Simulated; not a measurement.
All numbers below come from DFT PBE, scalar-relativistic, plane waves, PAW. All cells share a 420 eV cutoff and Γ-centred k meshes spaced at most about 0.3 Å⁻¹ (about 0.25 or finer for metals, 2π included). No spin polarisation.

Each guess is relaxed in cell and atoms at zero pressure, on a coarse mesh first where it starts far from rest and then on a converged one. The steps can't lower the symmetry of the start, but it can rise. Energies are static (0 K, no zero-point motion).

Two unrelaxed guesses for AlIn5N6:

A.

Space group P-3m1 (No. 164). a = 3.641 Å, b = 3.641 Å, c = 17.840 Å, α = 90.00°, β = 90.00°, γ = 120.00°
```json
{"atom": "Al", "site": "1a", "symmetry": "-3m.", "x": "0.0000", "y": "0.0000", "z": "0.0000"}
{"atom": "In", "site": "2d", "symmetry": "3m.", "x": "0.6667", "y": "0.3333", "z": "0.6667"}
{"atom": "In", "site": "1b", "symmetry": "-3m.", "x": "0.0000", "y": "0.0000", "z": "0.5000"}
{"atom": "In", "site": "2d", "symmetry": "3m.", "x": "0.6667", "y": "0.3333", "z": "0.1667"}
{"atom": "N", "site": "2c", "symmetry": "3m.", "x": "0.0000", "y": "0.0000", "z": "0.7500"}
{"atom": "N", "site": "2d", "symmetry": "3m.", "x": "0.3333", "y": "0.6667", "z": "0.5833"}
{"atom": "N", "site": "2d", "symmetry": "3m.", "x": "0.3333", "y": "0.6667", "z": "0.0833"}
```

B.

Space group P4/mmm (No. 123). a = 3.641 Å, b = 3.641 Å, c = 15.450 Å, α = 90.00°, β = 90.00°, γ = 90.00°
```
atom  site  symmetry       x       y       z
  Al    1b     4/mmm  0.0000  0.0000  0.5000
  In    2g       4mm  0.0000  0.0000  0.8333
  In    2h       4mm  0.5000  0.5000  0.6667
  In    1c     4/mmm  0.5000  0.5000  0.0000
   N    1a     4/mmm  0.0000  0.0000  0.0000
   N    2h       4mm  0.5000  0.5000  0.8333
   N    2g       4mm  0.0000  0.0000  0.6667
   N    1d     4/mmm  0.5000  0.5000  0.5000
```

**Question.** Where do they end, and which end is lower?

**Answer.** A ends lower, by 19 meV/atom. A: P-3m1 at 17.1 Å³/atom → P-3m1 at 12.3 Å³/atom; B: P4/mmm at 17.1 Å³/atom → P4/mmm at 12.4 Å³/atom. Counting N atoms around Al and In (those within 1.25 times the shortest such distance or 1.15 times the sum of covalent radii; a plus sign parts nearer from farther groups), the end of A has Al 6, In 6 and the end of B has Al 2+4, In 6. End of A. Conventional cell: a = 3.254 Å, c = 16.044 Å. Around Al lie 6 N at 2.17 Å; In on a site of symmetry 3m has 6 N at 2.33 Å; around N on its first site lie 6 In at 2.33 Å; 4 more sites not described. End of B. Conventional cell: a = 3.278 Å, c = 13.837 Å. Around Al lie 2 N at 2.07 Å and 4 N at 2.32 Å; around In on a site of symmetry 4mm lie 6 N at 2.32–2.45 Å; N on a site of symmetry 4/mmm has 6 In at 2.32–2.40 Å; 5 more sites not described.

Ends held by symmetry can be saddle points. Even the lowest of the cells shown lies +0.16 eV/atom against the elements. The k mesh leaves some 4 meV/atom of noise in the energy of each metallic cell. Some candidate types were left out of the draw beforehand, so a known form may be missing.
